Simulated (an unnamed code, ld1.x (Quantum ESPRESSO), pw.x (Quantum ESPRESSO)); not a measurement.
Equation-of-state test of one PAW potential (Pm)

ld1.x (Quantum ESPRESSO) 7.5 input, shortened:

```
&input
   title='Pm', zed=61., rel=1, dft='PW', iswitch=3,
   config='[Xe] 4f5 5d0 6s0 6p0'
 /
 &inputp
   pseudotype=3, lpaw=.true., tm=.true., lloc=-1, rcloc=1.70,
   nlcc=.true., new_core_ps=.true., rcore=1.30,
   which_augfun='GAUSS', rmatch_augfun=0.95
 /
8
5S  1  0   2.00   0.00  1.80  2.20  0.0
6S  2  0   0.00   0.00  1.80  2.20  0.0
5P  2  1   6.00   0.00  2.35  2.75  0.0
6P  3  1   0.00   0.00  2.35  2.75  0.0
5D  3  2   0.00   0.00  2.35  3.05  0.0
5D  3  2   0.00  -0.10  2.35  3.05  0.0
4F  4  3   5.00   0.00  1.10  1.55  0.0
4F  4  3   0.00  -0.70  1.10  1.55  0.0
 &test
   configts(1)='4f5 5s2 5p6 5d0 6s0 6p0'
 /
```

Crystal test: sc Pm in pw.x 7.5, no spin, 13³ k-points, Fermi–Dirac smearing 0.01 Ry, cutoffs 110/880 Ry. The lattice is a test structure that the element need not adopt, and mesh and smearing are coarse. Spin polarisation and strong correlation are left out, which matters for this element.

pw.x input:

```
&control
  calculation='scf', prefix='x', pseudo_dir='./', outdir='./tmp', tstress=.true., disk_io='none'
/
&system
  ibrav=0, nat=1, ntyp=1, ecutwfc=110, ecutrho=880, nbnd=15,
  occupations='smearing', smearing='fd', degauss=0.01
/
&electrons
  conv_thr=1e-09, mixing_beta=0.4, electron_maxstep=70
/
ATOMIC_SPECIES
Pm 1.0 Pm.UPF
CELL_PARAMETERS angstrom
  2.51658309 0.00000000 0.00000000
  0.00000000 2.51658309 0.00000000
  0.00000000 0.00000000 2.51658309
ATOMIC_POSITIONS crystal
Pm 0.0000 0.0000 0.0000
K_POINTS automatic
13 13 13 0 0 0
```

```bash
pw.x < Pm.scf.in > Pm.scf.out
```

How does the run end?

Failed (cdiaghg: S matrix not positive definite). The atomic test gives a lowest overlap eigenvalue of -2.10 in the s channel. The largest radius (3.05 bohr) exceeds half the bond length (2.38 bohr), so the spheres overlap, which is one possible source of error among others. The ghost test of this file was not conclusive. Its overlap operator is not positive definite. Atomic configuration tests: test run stopped at test 1 of 9 (negative rho). The log shows:

```
Message from routine setup:
     using ibrav=0 with symmetry is DISCOURAGED, use correct ibrav instead
     lattice parameter (alat)  =       4.7557  a.u.
     unit-cell volume          =     107.5550 (a.u.)^3
     number of electrons       =        15.00
     number of Kohn-Sham states=           15
     kinetic-energy cutoff     =     110.0000  Ry
     charge density cutoff     =     880.0000  Ry
     scf convergence threshold =      1.0E-09
     Exchange-correlation= SLA  PW   NOGX NOGC
     number of k points=    84  Fermi-Dirac smearing, width (Ry)=  0.0100
     Error in routine cdiaghg (39):
     S matrix not positive definite
```
